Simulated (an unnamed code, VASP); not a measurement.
**WS2 in VASP and in the unnamed code**

```
S W
1.0
     3.14962    0.00000    0.00000
    -1.57481    2.72765    0.00000
     0.00000    0.00000   24.54000
S W
2 1
Direct
  0.66667 0.33333 0.31183
  0.66667 0.33333 0.43903
  0.33333 0.66667 0.37552
```

Alike in both runs: task single point; functional PBEsol; dispersion D3(BJ); k mesh 12 × 12 × 1; occupations gaussian, width 0.04 eV; no spin polarisation.

|  | VASP | unnamed code |
| --- | --- | --- |
| version | VASP 6.6.1 | unnamed code |
| potentials or method | VASP PAW PBE potentials, release 64 (S, W_sv) | scalar-relativistic, plane waves, PAW |
| plane-wave cutoff (eV) | 520 | 420 |
| valence electrons in the cell | 26 | 26 |

VASP gave:

```
gap on the k mesh at the Fermi level (eV) : 1.91
least direct gap on the mesh (eV)         : 1.91
rms of the force components (eV/Å)        : 0.045
```

Question: Which values does the unnamed code return?

Answer: gap on the k mesh at the Fermi level (eV): 1.91; least direct gap on the mesh (eV): 1.91; rms of the force components (eV/Å): 0.038.

Caveats: the PAW data sets were made with another functional, which shifts forces and pressure a little (VASP); spin-orbit coupling is left out, which moves the levels of the heavy elements. A hybrid or GW would open this gap; PBEsol tends to underestimate it.

How long it took:

|  | VASP | unnamed code |
| --- | --- | --- |
| wall time | not given | 2.9 s |
| run on | 1 core | 2 threads |
| processor | Intel Xeon Platinum 8559C (Emerald Rapids) | AMD EPYC 9R45 (Zen 5) |
| launch command | `mpirun -np 1 vasp_std > vasp.out` | `dft run input.yaml --threads 2 --pin off --max-ram 5120MiB --backend cpu --events-out ev --progress --plain --runs-dir out` |

Each run was timed once on a shared host, so it is rough. A run may also have computed things that aren't shown. The unnamed code was a development build.
